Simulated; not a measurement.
TiSe: equation of state with PBE

The system is TiSe.

```
Ti Se
1.0
     0.00000    3.10300    3.10300
     3.10300    0.00000    3.10300
     3.10300    3.10300    0.00000
Ti Se
1 1
Cartesian
  0.0000 0.0000 0.0000
  1.5515 1.5515 1.5515
```

The cell comes from a database or a generator and needn't be the stable form of this composition.

```
Program             : unnamed code
Task                : equation of state
Functional          : PBE
Potentials or basis : built-in PAW
Cutoff              : 420 eV
Density cutoff      : 1680 eV
k mesh              : 8 × 8 × 8
Occupations         : fermi-dirac, width 0.05 eV
Spin                : no spin polarisation
```

| Quantity | Value |
| --- | --- |
| Equilibrium volume | outside the volumes run |

Energy against volume, from the lowest point:
```csv
volume (Å³/atom),energy (meV/atom)
28.085,0.00
28.683,31.88
29.280,65.95
29.878,101.88
30.475,139.42
31.073,178.33
31.670,218.39
```

All runs of the series together: 24 s on 2 threads of Intel(R) Xeon(R) Processor @ 2.50GHz (Skylake/Cascade Lake), on a shared host.
